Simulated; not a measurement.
# Mg started on a Si site and a Si vacancy, 4.36 Å apart on the ideal sites in zincblende SiC, 63 atoms, charge 0

Method: DFT, PBEsol, PAW, plane waves.

Command:

```sh
dft run in.yaml --threads 8 --pin off --max-ram 13300MiB --runs-dir r --events-out ev --progress --plain
```

The input less its lattice and atoms:

```yaml
crystal:
  symmetry: { detect: false }
kpoints:
  mp_grid: { grid: [1, 1, 1], shift: [0.25, 0.25, 0.25] }
hamiltonian:
  xc: pbesol
scf:
  occupations: { method: fermi_dirac, width: 0.01 }
relax:
  f_tol: 0.03
  max_steps: 80
  escape_saddle: false
  adjacent_minimum: "off"
output:
  forces: true
  eigenvalues: true
  populations: true
```

Start:

```
Si Mg C
1.0
     8.71371    0.00000    0.00000
     0.00000    8.71371    0.00000
     0.00000    0.00000    8.71371
Si Mg C
30 1 32
Direct
  0.99897 0.00064 0.00003
  0.00284 0.00332 0.49717
  0.00283 0.50124 0.00210
  0.50373 0.00337 0.99719
  0.50411 0.99951 0.49977
  0.50233 0.50295 0.00019
  0.25126 0.24886 0.00076
  0.25111 0.24754 0.49948
  0.24593 0.75449 0.00193
  0.24793 0.75082 0.50090
  0.74733 0.25054 0.99971
  0.75390 0.25397 0.50053
  0.75302 0.75137 0.99954
  0.75206 0.74987 0.50255
  0.24536 0.99833 0.25496
  0.24936 0.99916 0.75146
  0.24884 0.49707 0.25219
  0.25393 0.49920 0.75105
  0.74792 0.99796 0.25127
  0.74685 0.99799 0.75041
  0.75411 0.50035 0.25170
  0.74804 0.49980 0.75086
  0.00093 0.24814 0.24730
  0.00102 0.24840 0.75102
  0.00217 0.75151 0.25161
  0.99965 0.74960 0.75004
  0.50382 0.25196 0.25028
  0.49726 0.25280 0.75114
  0.49952 0.75069 0.25420
  0.50393 0.75073 0.75464
  0.50048 0.50204 0.49824
  0.12631 0.12300 0.12357
  0.12318 0.12617 0.62552
  0.12590 0.62931 0.13122
  0.12230 0.62200 0.62418
  0.62190 0.12434 0.12123
  0.62329 0.12562 0.62596
  0.62348 0.62308 0.12240
  0.62604 0.62045 0.62599
  0.37420 0.37533 0.12440
  0.37911 0.37327 0.62534
  0.37425 0.87550 0.12464
  0.37396 0.87233 0.62710
  0.87333 0.37131 0.12796
  0.87577 0.37878 0.62532
  0.87387 0.87168 0.12339
  0.87504 0.87469 0.63048
  0.37592 0.12654 0.37274
  0.37066 0.12736 0.87560
  0.37428 0.62455 0.37587
  0.37529 0.62671 0.87475
  0.87484 0.12338 0.37421
  0.87637 0.12449 0.87113
  0.87851 0.62100 0.37893
  0.87467 0.62557 0.87046
  0.12506 0.37622 0.37489
  0.12548 0.37446 0.87700
  0.12892 0.87258 0.37625
  0.12220 0.87831 0.87463
  0.62658 0.37669 0.37298
  0.63074 0.37513 0.87589
  0.62325 0.87401 0.37284
  0.62501 0.87442 0.87363
```

Steps:

| step | energy less the first (eV) | largest force component (eV/Å) |
| --- | --- | --- |
| start | 0.000 | 3.502 |
| 1 | -2.646 | 1.806 |
| 2 | -3.526 | 0.232 |
| 3 | -3.565 | 0.054 |
| 4 | -3.566 | 0.024 |

A structure on the way, about -3.53 eV from the start:

```xyz
63
Lattice="8.7137 0.0000 0.0000 0.0000 8.7137 0.0000 0.0000 0.0000 8.7137" Properties=species:S:1:pos:R:3 pbc="T T T"
Si    0.0171    8.7134    0.0007
Si    0.0097    8.7080    4.3679
Si    0.0087    4.3655    8.7125
Si    4.3568    8.7127    8.7123
Si    4.3463    8.7107    4.3730
Si    4.3502    4.3662    8.7117
Si    2.1744    2.1852    0.0029
Si    2.1809    2.1938    4.4148
Si    2.1810    6.5317    8.7101
Si    2.1875    6.5231    4.3359
Si    6.5388    2.1790    8.7121
Si    6.5311    2.1526    4.3288
Si    6.5333    6.5299    8.7125
Si    6.5354    6.5375    4.4252
Si    2.1764    8.7117    2.1828
Si    2.1783    8.7093    6.5375
Si    2.1806    4.4129    2.1922
Si    2.1902    4.3350    6.5237
Si    6.5336    8.7065    2.1813
Si    6.5355    8.7092    6.5368
Si    6.5322    4.3264    2.1588
Si    6.5354    4.4192    6.5436
Si    8.6890    2.1753    2.1796
Si    0.0367    2.1938    6.5274
Si    0.0360    6.5245    2.1964
Si    8.6965    6.5327    6.5369
Si    4.3567    2.1622    2.1660
Si    4.3465    2.1756    6.5398
Si    4.3441    6.5361    2.1725
Si    4.3660    6.5382    6.5438
Mg    4.3930    4.3532    4.3542
C     1.0948    1.0922    1.0953
C     1.0842    1.0770    5.4523
C     1.0841    5.4512    1.0783
C     1.2002    5.5559    5.5562
C     5.4470    1.0700    1.0718
C     5.4398    1.0776    5.4570
C     5.4402    5.4512    1.0820
C     5.5303    5.5611    5.5664
C     3.2693    3.2626    1.0893
C     3.1996    3.1729    5.5489
C     3.2640    7.6403    1.0783
C     3.2670    7.6300    5.4570
C     7.6442    3.2681    1.0659
C     7.5053    3.1656    5.5505
C     7.6207    7.6220    1.0939
C     7.6436    7.6460    5.4541
C     3.2666    1.0857    3.2651
C     3.2646    1.0803    7.6442
C     3.1959    5.5496    3.1707
C     3.2697    5.4512    7.6343
C     7.6440    1.0591    3.2713
C     7.6216    1.0908    7.6269
C     7.5123    5.5440    3.1749
C     7.6438    5.4497    7.6500
C     1.1916    3.1678    3.1691
C     1.0890    3.2764    7.6410
C     1.0894    7.6396    3.2775
C     1.0948    7.6306    7.6342
C     5.5617    3.1245    3.1290
C     5.4456    3.2616    7.6342
C     5.4399    7.6312    3.2665
C     5.4444    7.6419    7.6447
```

End:

```xyz
63
Lattice="8.7137 0.0000 0.0000 0.0000 8.7137 0.0000 0.0000 0.0000 8.7137" Properties=species:S:1:pos:R:3 pbc="T T T"
Si    0.0121    0.0025    0.0059
Si    0.0010    8.7084    4.3676
Si    0.0011    4.3645    8.7114
Si    4.3631    8.7121    0.0014
Si    4.3537    8.7061    4.3690
Si    4.3536    4.3660    8.7093
Si    2.1782    2.1742    0.0041
Si    2.1742    2.1700    4.4128
Si    2.1821    6.5403    8.7111
Si    2.1849    6.5381    4.3260
Si    6.5341    2.1790    0.0002
Si    6.5324    2.1596    4.3300
Si    6.5337    6.5343    8.7094
Si    6.5429    6.5338    4.4234
Si    2.1781    0.0010    2.1775
Si    2.1821    8.7080    6.5433
Si    2.1741    4.4096    2.1730
Si    2.1849    4.3228    6.5412
Si    6.5342    8.7108    2.1821
Si    6.5337    8.7063    6.5372
Si    6.5325    4.3269    2.1628
Si    6.5430    4.4206    6.5368
Si    8.6910    2.1740    2.1771
Si    0.0343    2.1798    6.5362
Si    0.0343    6.5330    2.1830
Si    8.7117    6.5446    6.5476
Si    4.3670    2.1640    2.1671
Si    4.3470    2.1646    6.5443
Si    4.3472    6.5414    2.1678
Si    4.3744    6.5384    6.5414
Mg    4.3587    4.3606    4.3631
C     1.0940    1.0913    1.0944
C     1.0788    1.0661    5.4540
C     1.0788    5.4510    1.0691
C     1.2331    5.5783    5.5814
C     5.4509    1.0723    1.0754
C     5.4427    1.0743    5.4547
C     5.4428    5.4515    1.0775
C     5.5370    5.5545    5.5575
C     3.2735    3.2597    1.0849
C     3.1743    3.1488    5.5648
C     3.2703    7.6451    1.0753
C     3.2694    7.6275    5.4576
C     7.6399    3.2677    1.0679
C     7.5087    3.1592    5.5591
C     7.6164    7.6284    1.0887
C     7.6464    7.6429    5.4554
C     3.2736    1.0818    3.2629
C     3.2703    1.0721    7.6481
C     3.1740    5.5620    3.1515
C     3.2695    5.4545    7.6307
C     7.6399    1.0650    3.2707
C     7.6164    1.0855    7.6315
C     7.5088    5.5557    3.1625
C     7.6463    5.4524    7.6459
C     1.2067    3.1569    3.1598
C     1.0808    3.2680    7.6494
C     1.0807    7.6463    3.2711
C     1.0971    7.6436    7.6466
C     5.5533    3.1447    3.1477
C     5.4468    3.2600    7.6303
C     5.4469    7.6271    3.2632
C     5.4435    7.6415    7.6446
```

The run converged.

Time: 41 s of wall time on 8 threads of an EPYC 7R13 processor, on a host shared with other runs; peak host memory 1.2 GiB.

**Question.** How much energy did the relaxation gain, and which atom moved most?

**Answer.** 3.57 eV in 4 steps, from a start with small random displacements; atom 35 (C) moved 0.27 Å, the median atom 0.04 Å (drift of the whole cell removed).

The run had no spin, and a state with a moment may lie lower. The one k point has no symmetry partners, which can distort the end along one axis.
